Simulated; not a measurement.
**Notes on YbSi2Ni2**

```yaml
crystal:
  lattice:
    - [0.01908, 4.00490, -0.00759]
    - [3.98905, 0.01908, -0.05087]
    - [2.06610, 2.02125, -4.87815]
  atoms:
    - { symbol: Ni, position: [0.76863, 0.24627, 0.50420] }
    - { symbol: Ni, position: [0.23080, 0.72610, 0.52593] }
    - { symbol: Si, position: [0.37760, 0.40051, 0.24706] }
    - { symbol: Si, position: [0.61315, 0.61305, 0.76141] }
    - { symbol: Yb, position: [0.99252, 0.96754, 0.01138] }
```

The numbers come from plane-wave PAW DFT: PBE, non-collinear spin, 420 eV, 5×5×4 (shifted by 0, 0.5, 0 steps) k points, gaussian occupations (width 0.0336 eV). Nothing was relaxed.

The state carries no moments; the state need not be the lowest.

Question: Where is the largest force?

Answer: The largest is on Si3: 1.68 eV/Å, components (-1.01, 0.34, -1.30). It makes 74° with the line to a nearest neighbour, Ni1 at 2.29 Å.

Question: Give the Bader charges.

Answer: Bader charges in e: Yb +1.42, Si -0.32 to -0.20, Ni -0.45. In the mean Yb gives up most and Ni takes most.

Question: Is it stable against the elements?

Answer: -0.69 eV an atom against the elements' usual phases (free molecules for gases, crystals otherwise, with no correction for O₂ or N₂), so it is bound against them; other compounds may still compete. Relaxing would lower it.

Question: Metal or insulator?

Answer: It is a metal, with about 11 states/eV a cell as the mean within 0.25 eV of the Fermi level, mostly Yb f (67 %) and Ni d (17 %).

Question: Is the cell too large or too small?

Answer: The pressure is -3.5 GPa (compression positive), so with the atoms held at these fractions the cell would first shrink; the forces are large, so a full relaxation may end otherwise. The principal stresses -5.1, -3.6, -1.7 GPa differ, so its shape would change too.

Origin: a strained cell with displaced atoms, so it need not be a known compound. Caveats: the k mesh is coarse if the cell is a metal; atoms or cell far from equilibrium; f levels without a U or exact exchange are poorly placed.

The run behind this (5 atoms in its input) needed 2.7 min on 2 threads (processor not recorded). The program was a development build.
